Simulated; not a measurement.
A plane-wave DFT run (scalar-relativistic PAW potentials unless the input names others): input and command.

```yaml
crystal:
  lattice:
    - [1.6249508301, 0.9381657992, 9.8797625464]
    - [-1.6249508301, 0.9381657992, 9.8797625464]
    - [0.0, -1.8763315983, 9.8797625464]
  atoms:
    - { symbol: B, position: [0.3914228403, 0.3914228403, 0.3914228403] }
    - { symbol: B, position: [0.6085771597, 0.6085771597, 0.6085771597] }
    - { symbol: Se, position: [0.0, 0.0, 0.0] }
    - { symbol: Se, position: [0.2408051208, 0.2408051208, 0.2408051208] }
    - { symbol: Se, position: [0.7591948792, 0.7591948792, 0.7591948792] }
basis:
  ecutwfc: 420
kpoints:
  mp_grid: { grid: [12, 12, 12] }
hamiltonian:
  xc: pbe
scf:
  occupations: { method: gaussian, width: 0.1 }
  max_iter: 60
output:
  forces: true
  eigenvalues: true
  stress: true
total_charge: -4
```

```bash
dft run input.yaml --threads 1 --pin off --max-ram 2560MiB --backend cpu --events-out ev --progress --plain --runs-dir out
```

Abridged log:
```
Pseudopotentials: kind: paw
Pseudopotential: B, paw, valence charge 3, recommended cutoff 420 eV (normal)
Pseudopotential: Se, paw, valence charge 16, recommended cutoff 420 eV (normal)
Functional definition: PBE
Crystal: 5 atoms, lattice volume = 90.369 Å³
Basis set: ecut = 420 eV, 1791 PW (Γ), FFT grids on a1−a3, a2−a3, a3, exchange–correlation on 48×48×144 points (8 copies of the dense FFT grid, shifted against one another)
Bands: 35, of which v1, the nominal top of the filled ones, is band 29 counted from 1 (28 counted from 0)
Symmetry: 12 space group operations
Space group: R-3m (ITA 166), of the structure as read, at distance tolerance 4.5e-5 Å
k-points: 189 of 1728
Initial density: superposition of atomic densities (neutral atoms scaled as one to the charged cell's electrons: chi_scale 0, normalization atom), corrected by the library's trained network
Initial wavefunctions: pseudopotential atomic-orbital guess
Functional: x = pbe(κ = 0.804, μ = 0.21951497), c = pbe(β = 0.06672455)
SCF iter   1: F=—  HF=-16732.470532 eV  |F-HF|=—  |Δ(HF+E_count)|=         —  Δρ=2.52e-1  dr2=4.38e2  ethr=1.77e-3  ⟨swp⟩=6.5  Hψ=26696  notcnv=0
SCF iter   2: F=—  HF=-16682.209760 eV  |F-HF|=—  |Δ(HF+E_count)|=    5.03e1  Δρ=1.22e-1  dr2=1.55e1  ethr=1.77e-3  ⟨swp⟩=8.1  Hψ=25473  notcnv=0  defer=246
SCF iter   3: F=—  HF=-16676.855061 eV  |F-HF|=—  |Δ(HF+E_count)|=    5.35e0  Δρ=3.56e-2  dr2=4.18e0  ethr=1.77e-3  ⟨swp⟩=6.2  Hψ=22393  notcnv=0  defer=189
SCF iter   4: F=—  HF=-16675.603675 eV  |F-HF|=—  |Δ(HF+E_count)|=    1.25e0  Δρ=1.10e-2  dr2=6.68e-1  ethr=1.77e-3  ⟨swp⟩=3.9  Hψ=15320  notcnv=0  defer=183
SCF iter   5: F=—  HF=-16675.539046 eV  |F-HF|=—  |Δ(HF+E_count)|=   6.46e-2  Δρ=2.79e-3  dr2=1.71e-2  ethr=1.15e-3  ⟨swp⟩=3.7  Hψ=9301  notcnv=0  defer=187
SCF iter   6: F=—  HF=-16675.535043 eV  |F-HF|=—  |Δ(HF+E_count)|=   4.00e-3  Δρ=7.87e-4  dr2=2.54e-3  ethr=2.96e-5  ⟨swp⟩=2.1  Hψ=10683  notcnv=0  defer=178
SCF iter   7: F=—  HF=-16675.535212 eV  |F-HF|=—  |Δ(HF+E_count)|=   1.69e-4  Δρ=2.34e-4  dr2=7.10e-5  ethr=4.38e-6  ⟨swp⟩=2.0  Hψ=7754  notcnv=0  defer=177
SCF iter   8: F=—  HF=-16675.535245 eV  |F-HF|=—  |Δ(HF+E_count)|=   3.31e-5  Δρ=8.19e-5  dr2=1.84e-5  ethr=1.22e-7  ⟨swp⟩=2.2  Hψ=11802  notcnv=0  defer=177
SCF iter   9: F=—  HF=-16675.535245 eV  |F-HF|=—  |Δ(HF+E_count)|=   3.44e-7  Δρ=2.43e-5  dr2=5.21e-7  ethr=3.18e-8  ⟨swp⟩=2.0  Hψ=10074  notcnv=0  defer=177
SCF iter  10: F=-16675.535245 eV  HF=-16675.535245 eV  |F-HF|=8.77e-9  |Δ(HF+E_count)|=   4.01e-7  Δρ=5.41e-6  dr2=3.29e-8  ethr=1.72e-10  ⟨swp⟩=12.4  Hψ=36621  notcnv=0
SCF 1 converged in 10 iterations: F = -16675.535245 eV  dr2 = 3.29e-8
SCF converged after 10 iterations
Free energy (F): -16675.535245 eV
Harris-Foulkes:  -16675.535245 eV  (|F-HF|=8.77e-9)
Internal energy: -16675.525504 eV  (E = F + TS)
E sigma→0 (E₀):  -16675.530375 eV
Entropy (-TS):   -0.009741 eV (-1.948 meV/atom)
Fermi energy:    11.281649 eV
--- Forces (eV/Å), atoms counted from 1 ---
  atom   1  B      0.00000000     0.00000000    -1.33795393
  atom   2  B      0.00000000     0.00000000     1.33795393
  atom   3  Se     0.00000000     0.00000000     0.00000000
  atom   4  Se     0.00000000     0.00000000    -2.22420354
  atom   5  Se     0.00000000     0.00000000     2.22420354
--- Stress (GPa, compression-positive) ---
        8.832152       0.000000       0.000000
        0.000000       8.832152       0.000000
        0.000000       0.000000       5.390028
  P = ⅓ Tr σ = 7.6848 GPa (76.848 kbar)
```

Q: Find the fault.

A: The fault is a net charge on a solid that should be neutral, 4 electrons a cell too many, offset by a uniform background, so that energy and pressure hang on that convention (total_charge: not typed → -4, the first being the value of the sound run). Setting it back cures it. The run converged all the same, with a total energy on another zero, pressure 7.68 GPa (with the neutralising background of the charged cell), largest force 2.224 eV/Å, no gap on the mesh, so convergence alone doesn't show that an input is right. A reference run on usual settings, whose relaxation ended at this geometry, converged, and the end of its own relaxation has pressure 0.00 GPa, largest force 0.005 eV/Å, no gap on the mesh.

The run took 52 s on 1 thread of Arm Neoverse V1, with other jobs on the host, peak memory 0.63 GiB.